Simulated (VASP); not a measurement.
Here is a VASP 6.6.1 calculation.

File INCAR:

```
SYSTEM = LaTe
PREC = Accurate
ENCUT = 520
EDIFF = 1E-6
ISMEAR = 0
SIGMA = 0.05
LREAL = .False.
LASPH = .True.
NELM = 100
ALGO = Normal
ISIF = 2
LWAVE = .False.
LCHARG = .True.
GGA = PS
LELF = .True.
LVHAR = .True.
NBANDS = 16
```

Contents of KPOINTS:

```
regular mesh
0
Gamma
  12 12 12
  0 0 0
```

POSCAR

```
LaTe
1.0
    3.5478516716      0.0000000000      0.0000000000
    0.0000000000      3.5478516716      0.0000000000
    0.0000000000      0.0000000000      3.5478516716
La Te
1 1
Direct
    0.0000000000      0.0000000000      0.0000000000
    0.5000000000      0.5000000000      0.5000000000
```

Potentials or basis: VASP PAW PBE potentials, release 64 (La, Te).

Launch:

```console
$ cat potpaw_PBE.64/La/POTCAR potpaw_PBE.64/Te/POTCAR > POTCAR
$ mpirun -np 1 vasp_std > vasp.out
```

Estimate the band gap on the k mesh.

none (metal or under the smearing width).

What does it give for the pressure?

30.1 GPa.

Caveat: the pressure on the cell as given is tens of GPa; the PAW data sets were made with another functional, which shifts forces and pressure a little. The run has no spin-orbit coupling, so splittings on La, Te are missing.

Time and hardware: the PBEsol single point behind this (2 atoms in its input) took 47 s (wall time) on one MPI rank of Intel Xeon Platinum 8488C (Sapphire Rapids). The host was shared, so the time is rough.
